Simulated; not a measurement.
An ordered 4-atom cell of LiTlS2 on the zincblende lattice (R3m), relaxed with r2SCAN. Li is surrounded by 4 S at 2.40–2.55 Å; Tl is surrounded by 4 S at 2.41–2.63 Å; S is surrounded by 3 Li at 2.40 Å and 1 Tl at 2.41 Å; S is surrounded by 1 Li at 2.55 Å and 3 Tl at 2.63 Å.

Space group R3m:H (No. 160). a = 4.062 Å, b = 4.062 Å, c = 20.060 Å, α = 90.00°, β = 90.00°, γ = 120.00°

| atom | site | symmetry | x | y | z |
| --- | --- | --- | --- | --- | --- |
| Li | 3a | 3m | 0.0000 | 0.0000 | 0.0094 |
| Tl | 3a | 3m | 0.3333 | 0.6667 | 0.1560 |
| S | 3a | 3m | 0.3333 | 0.6667 | 0.0357 |
| S | 3a | 3m | 0.6667 | 0.3333 | 0.2155 |

The questions ask for values computed with an electronic-structure code on this geometry. No spin polarisation and no zero-point or thermal motion; the cell was built from a prototype and may be hypothetical.

Given (8×8×8 mesh): LDA gives a gap of zero: filled and empty bands touch at Γ.

Task: How does the gap change from LDA to PBE (8×8×8)?

Result: PBE gives a direct gap of 0.12 eV at Γ.

Task: How does the gap change from LDA to r2SCAN (8×8×8)?

Result: The r2SCAN gap is direct at Γ: 0.39 eV.

Task: Roughly how does the cost of the LDA run (8×8×8) compare with r2SCAN's (8×8×8)?

Result: About 0.3 times as much (24 core-seconds against 80 core-seconds, on a shared machine).

Spin-orbit coupling is left out; in compounds of Pb, Bi, Tl or Hg it can lower a gap by up to about 1 eV, split its edges or invert the bands.

Gaps under 0.1 eV (PBE+SOC) can't be told from a closed one: the bands may be in normal order or already inverted, which a gap's size doesn't show.
